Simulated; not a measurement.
input.yaml

```yaml
crystal:
  lattice:
    - [-1.6202530413, 1.6202530413, 1.6202530413]
    - [1.6202530413, -1.6202530413, 1.6202530413]
    - [1.6202530413, 1.6202530413, -1.6202530413]
  atoms:
    - { symbol: Ge, position: [0.0, 0.0, 0.0] }
hamiltonian:
  xc: pbe
  pseudopotentials:
    kind: paw
    paw:
      Ge: "pseudopotentials/Ge.paw"
basis:
  ecutwfc: 420
  fft_grid_basis: typed
kpoints:
  mp_grid: { grid: [15, 15, 15], shift: [0, 0, 0] }
magnetization:
  spin_polarized: false
scf:
  occupations: { method: fermi_dirac, width: 0.1 }
  lower_state_search: "off"
output:
  stress: true
```

and its output:

```
Engine: dft, x86_64-unknown-linux-gnu
Pseudopotentials: kind: paw
Pseudopotential: Ge, paw, valence charge 14, recommended cutoff 420 eV (normal) 
Functional definition: PBE
  parameter kappa = 0.804
  parameter beta = 0.06672455060314922
  exchange = pbe_x(kappa = kappa, mu = beta*pi^2/3)
  correlation = pbe_c(beta = beta)
Crystal: 1 atoms, lattice volume = 17.014 Å³
Basis set: ecut = 420 eV, 321 PW (Γ)
Bands: 11, of which v1, the nominal top of the filled ones, is band 7 counted from 1 (6 counted from 0)
Symmetry: 48 space group operations
Space group: Im-3m (ITA 229), of the structure as read, at distance tolerance 2.6e-5 Å
k-points: 120 of 3375
Non-local potential: Ge, projectors of the file, l = 0: 2, l = 1: 2, l = 2: 3, l = 3: 1
PAW form: soft (Blöchl's): semilocal exchange-correlation on the pseudo side does not see the compensation charge
PAW one-centre angular grid: Ge, 590 points (default); XC on 64 Gauss nodes
Initial density: superposition of atomic densities (neutral atoms: chi_scale 0, normalization atom), corrected by the library's trained network
Initial wavefunctions: pseudopotential atomic-orbital guess
Functional: x = pbe(κ = 0.804, μ = 0.2195149727645171), c = pbe(β = 0.06672455060314922)
SCF iter   1: F=—  HF=-4294.591598 eV  |F-HF|=—  |Δ(HF+E_count)|=         —  Δρ=1.23e-3  dr2=6.47e-5  ethr=1.77e-3  ⟨swp⟩=5.0  Hψ=7058  notcnv=0
SCF iter   2: F=—  HF=-4294.591551 eV  |F-HF|=—  |Δ(HF+E_count)|=   4.70e-5  Δρ=5.19e-4  dr2=2.09e-5  ethr=4.62e-7  ⟨swp⟩=2.0  Hψ=3082  notcnv=0
SCF iter   3: F=—  HF=-4294.591565 eV  |F-HF|=—  |Δ(HF+E_count)|=   1.39e-5  Δρ=2.65e-4  dr2=2.51e-6  ethr=1.49e-7  ⟨swp⟩=2.0  Hψ=2143  notcnv=0
SCF iter   4: F=—  HF=-4294.591570 eV  |F-HF|=—  |Δ(HF+E_count)|=   5.47e-6  Δρ=7.30e-5  dr2=4.92e-7  ethr=1.79e-8  ⟨swp⟩=2.3  Hψ=1764  notcnv=0
SCF iter   5: F=—  HF=-4294.591570 eV  |F-HF|=—  |Δ(HF+E_count)|=   3.79e-7  Δρ=2.39e-5  dr2=5.06e-8  ethr=3.51e-9  ⟨swp⟩=2.0  Hψ=2143  notcnv=0
SCF iter   6: F=-4294.591570 eV  HF=-4294.591570 eV  |F-HF|=1.92e-8  |Δ(HF+E_count)|=   6.95e-8  Δρ=8.05e-6  dr2=5.69e-9  ethr=3.61e-10  ⟨swp⟩=3.3  Hψ=3526  notcnv=0
SCF 1 converged in 6 iterations: F = -4294.591570 eV  dr2 = 5.69e-9
SCF converged after 6 iterations
Free energy (F): -4294.591570 eV
Harris-Foulkes:  -4294.591570 eV  (|F-HF|=1.92e-8)
Internal energy: -4294.577370 eV  (E = F + TS)
E sigma→0 (E₀):  -4294.584470 eV
Entropy (-TS):   -0.014200 eV (-14.200 meV/atom)
Fermi energy:    12.711112 eV
--- Per-component energies (eV) ---
  E_band       = -91.728462
  E_kinetic    = 111.762652
  E_local      = -2041.786917  (includes V_loc(G=0)·N_el)
  E_nonlocal   = 415.725032
  E_hartree    = 897.513575
  E_xc         = -76.371569
  E_vxc        = -65.577749  (∫ρ·V_xc dr)
  E_paw        = -2016.618685  (= ΣΔE_a)
  E_vpaw       = -306.883516  (= ΣTr[D̂ρ^β])
  E_aug_tail   = 0.000323  (compensation charges beyond the density's cutoff)
  E_ewald      = -1584.801779
  E_smearing   = -0.014200  (= −TS)
  E_closure    = 0.000000  (closes the sum)
  Σ components = -4294.591570   (vs F -4294.591570, Δ=0.00e0)
--- Stress (GPa, compression-positive) ---
       10.125721      -0.000000       0.000000
       -0.000000      10.125721       0.000000
       -0.000000       0.000000      10.125721
  P = ⅓ Tr σ = 10.1257 GPa (101.257 kbar)
```

Launched by

```sh
dft run input.yaml --threads 1 --pin off --max-ram 3584MiB --backend cpu --events-out ev --progress --plain --runs-dir out
```

On 1 thread of Intel(R) Xeon(R) Platinum 8259CL CPU @ 2.50GHz (Skylake/Cascade Lake) (shared host) this took about 2.1 s of wall time and 1.9 s of CPU time.
